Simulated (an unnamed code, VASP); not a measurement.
# Two plane-wave programs on MgZn3O4

```xyz
8
Lattice="4.6130 0.0000 0.0000 0.0000 4.6130 0.0000 0.0000 0.0000 4.6130" Properties=species:S:1:pos:R:3 pbc="T T T"
Mg    2.3065    2.3065    2.3065
Zn    2.3065    0.0000    0.0000
Zn    0.0000    0.0000    2.3065
Zn    0.0000    2.3065    0.0000
O     1.1610    3.4520    1.1610
O     1.1610    1.1610    3.4520
O     3.4520    3.4520    3.4520
O     3.4520    1.1610    1.1610
```

Alike in both runs: functional PBE; k mesh 6 × 6 × 6; occupations gaussian, width 0.02 eV; no spin polarisation.

The unnamed code relaxed the structure, and its values are those at the end. VASP's run is a single point on that final structure, the one shown.

```csv
,VASP,unnamed code
version,VASP 6.6.1,unnamed code
potentials or method,"VASP PAW PBE potentials, release 64 (Mg, Zn, O)","scalar-relativistic, plane waves, PAW"
plane-wave cutoff (eV),520,420
valence electrons in the cell,62,70
```

VASP gave:

```
gap on the k mesh at the Fermi level (eV) : 1.28
least direct gap on the mesh (eV)         : 1.28
pressure (GPa)                            : 0.6
rms of the force components (eV/Å)        : 0.026
```

Question: What did the unnamed code give for the same quantities?

Answer: gap on the k mesh at the Fermi level (eV): 1.29; least direct gap on the mesh (eV): 1.29; pressure (GPa): 0.0; rms of the force components (eV/Å): 0.001.

The two sets of potentials don't hold the same shells in valence.

PBE gaps usually lie below the measured ones, often by a third to a half.

Run times:

- unnamed code: 69 s of wall time on 1 thread of an Intel Xeon at 2.5 GHz (Skylake/Cascade Lake), started by `dft run input.yaml --threads 1 --pin off --max-ram 2560MiB --backend cpu --events-out ev --progress --plain --runs-dir out`.

Each time is that of a single run on a shared host, so it is rough. The unnamed code's time covers its whole relaxation, of 4 steps. The unnamed code was a development build. These times show the scale of the cost.
